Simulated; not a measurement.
SiOs₂: from a trial structure to a relaxed crystal

Computed with DFT PBE, scalar-relativistic, plane waves, PAW. Cutoff 420 eV, Γ-centred k mesh, Gaussian smearing, no spin polarisation in the final step.

SiOs₂ was placed on the MoSi2 (C11b) structure type (I4/mmm, No. 139), with Si in place of Mo, Os in place of Si, at a guessed volume.

```
CELL_PARAMETERS angstrom
-1.59802 1.59802 3.92014
1.59802 -1.59802 3.92014
1.59802 1.59802 -3.92014
ATOMIC_POSITIONS crystal
Si 0.00000 0.00000 0.00000
Os 0.66500 0.66500 0.00000
Os 0.33500 0.33500 0.00000
```

Steps on the 8×8×8 mesh (3 atoms). 10 of 12 steps are shown, and the free energy counts from the last. Trial steps that were taken back and renewals of the plane-wave basis can be among the rows.

```tsv
step	ΔF (meV/atom)	V (Å³/atom)	P (GPa)	largest force component (eV/Å)
1	591.9	13.35	17.21	1.344
2	529.6	14.68	-12.82	0.362
3	424.2	14.44	-11.97	0.485
4	177.0	13.57	0.31	0.125
5	56.8	13.31	4.59	0.930
6	19.4	13.23	4.11	0.494
7	15.0	13.36	0.49	0.109
9	2.2	13.38	1.51	0.052
10	0.1	13.44	0.15	0.029
12	0.0	13.44	-0.05	0.028
```

A final relaxation ran on a 22×22×22 mesh. The relaxed crystal, I4/mmm (No. 139):

Space group I4/mmm (No. 139). a = 2.897 Å, b = 2.897 Å, c = 9.611 Å, α = 90.00°, β = 90.00°, γ = 90.00°
| atom | site | symmetry | x | y | z |
| --- | --- | --- | --- | --- | --- |
| Si | 2a | 4/mmm | 0.0000 | 0.0000 | 0.0000 |
| Os | 4e | 4mm | 0.5000 | 0.5000 | 0.1502 |

For SiOs₂, the volume per atom is 13.44 Å³, the density is 16.82 g/cm³ and the energy over the elements is -0.07 eV/atom. The gap on the 22×22×22 mesh is 0 eV (a metal).

Energies over the elements count from the elements' standard structures at the same level, with no empirical corrections.

The final run used a 22×22×22 mesh on its 3-atom cell and 0.10 eV smearing. The k mesh leaves about 4 meV/atom of noise in metals. Spin–orbit coupling is left out.

A structure relaxed within its symmetry needn't be a true minimum.

Cost: 3 runs of about 3.4 core-minutes in all, on Arm Neoverse V2 (shared hosts).